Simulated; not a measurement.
**Turning moments in Mn**

Mn is taken as an unrelaxed test cell, picked because its SCF is hard, 4 atoms in the cell.

```
Mn
1.0
     2.84368    0.00000    0.00000
     0.00000    2.84368    0.00000
     0.00000    0.00000    5.68725
Mn
4
Cartesian
  0.0000 0.0000 0.0000
  1.4218 1.4218 1.4218
  0.0000 0.0000 2.8436
  1.4218 1.4218 4.2654
```

Atoms are numbered from 1 in the order listed.

Method: development build ahead of 0.2.0, DFT, LDA, PAW (an earlier, harder data set), plane waves, scalar-relativistic.

* Plane-wave cutoff: 720 eV
* k-point mesh: 3×3×2 (Γ-centred)
* Occupations: Gaussian smearing, 0.05 eV

The mesh is coarse, so energy differences (and at times their sign) aren't converged.

Spins are non-collinear; moments are vectors (x, y, z) in μB. Without spin–orbit coupling a common rotation of all moments costs nothing, so only their relative directions matter.

Default search: extra SCF cycles where an unstable direction or a doubtful shell filling shows. With a search on, the program may also reshape the start on open shells.

Only this run was made, so its end need not be the lowest state of the cell.

(1) Start Mn1 (0.11, 1.22, -1.03), Mn2 (0.50, -1.31, 2.31), Mn3 (-1.89, 0.98, -1.81), Mn4 (0.83, -1.85, -1.08); default search for lower states. What happens?

## Answers

(1) Not converged after 100 iterations. The residual stops falling and stays near 7e-07 eV over the last third of the run. (The history holds every tenth iteration, so a short cycle wouldn't show.)

The LDA single point behind this (4 atoms in its input) lasted 2.5 min of wall time on 2 threads (processor not recorded).
